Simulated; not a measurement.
All numbers below come from an electronic-structure code, DFT PBE, scalar-relativistic, plane waves, PAW. Several structures of Ga2PN from a search were relaxed, and the powder pattern of one of them was computed from 10° to 70° in 2θ (λ = 1.5406 Å).

Cu Kα1 powder pattern (kinematic, no thermal factors).
2θ (°) (relative intensity): 15.00 (5), 28.99 (63), 30.27 (37), 32.80 (100), 42.41 (44), 46.11 (4), 51.39 (46), 53.85 (1), 55.40 (38), 60.09 (7), 60.81 (28), 62.31 (16), 68.75 (10)

Question: Which structure gives it?
A.

```cif
data_structure
_symmetry_space_group_name_H-M 'I-42d'
_symmetry_Int_Tables_number 122
_cell_length_a 5.0464
_cell_length_b 5.0464
_cell_length_c 9.8996
_cell_angle_alpha 90.000
_cell_angle_beta 90.000
_cell_angle_gamma 90.000
_cell_volume 252.11
loop_
_atom_site_label
_atom_site_type_symbol
_atom_site_symmetry_multiplicity
_atom_site_Wyckoff_symbol
_atom_site_fract_x
_atom_site_fract_y
_atom_site_fract_z
_atom_site_occupancy
Ga1 Ga 8 d 0.25000 0.19234 0.37500 1
P1 P 4 a 0.00000 0.00000 0.00000 1
N1 N 4 b 0.50000 0.50000 0.00000 1
```

B.

```cif
data_structure
_symmetry_space_group_name_H-M 'P-4m2'
_symmetry_Int_Tables_number 115
_cell_length_a 3.5666
_cell_length_b 3.5666
_cell_length_c 5.0186
_cell_angle_alpha 90.000
_cell_angle_beta 90.000
_cell_angle_gamma 90.000
_cell_volume 63.84
loop_
_atom_site_label
_atom_site_type_symbol
_atom_site_symmetry_multiplicity
_atom_site_Wyckoff_symbol
_atom_site_fract_x
_atom_site_fract_y
_atom_site_fract_z
_atom_site_occupancy
Ga1 Ga 2 g 0.50000 0.00000 0.70808 1
P1 P 1 a 0.00000 0.00000 0.00000 1
N1 N 1 c 0.50000 0.50000 0.50000 1
```

C.

```cif
data_structure
_symmetry_space_group_name_H-M 'P3m1'
_symmetry_Int_Tables_number 156
_cell_length_a 3.5532
_cell_length_b 3.5532
_cell_length_c 5.9004
_cell_angle_alpha 90.000
_cell_angle_beta 90.000
_cell_angle_gamma 120.000
_cell_volume 64.51
loop_
_atom_site_label
_atom_site_type_symbol
_atom_site_symmetry_multiplicity
_atom_site_Wyckoff_symbol
_atom_site_fract_x
_atom_site_fract_y
_atom_site_fract_z
_atom_site_occupancy
Ga1 Ga 1 b 0.33333 0.66667 0.83493 1
Ga2 Ga 1 a 0.00000 0.00000 0.40592 1
P1 P 1 a 0.00000 0.00000 0.00229 1
N1 N 1 b 0.33333 0.66667 0.49986 1
```

Answer: C. Its strongest line, at 2θ = 32.80°, has d = λ/(2 sin θ) = 2.728 Å and is the (1 0 1) reflection of the conventional P3m1 cell with a = 3.553 Å, c = 5.900 Å. The others have their strongest lines at 30.7° (P-4m2); 30.9° (I-42d). In energy it lies 129 meV/atom above the lowest of those shown.

These are computed cells and needn't be stable.

Cost: 3 of the runs behind this (PBE cell relaxation; inputs of 4 to 8 atoms) took 69 s to 2.1 min of wall time each, on one thread of Intel Xeon Platinum 8259CL (Skylake/Cascade Lake). Launch command: `dft run input.yaml --threads 1 --pin off --max-ram 2560MiB --backend cpu --events-out ev --progress --plain --runs-dir out`. The hosts were shared, so the times are rough. The program was a development build.
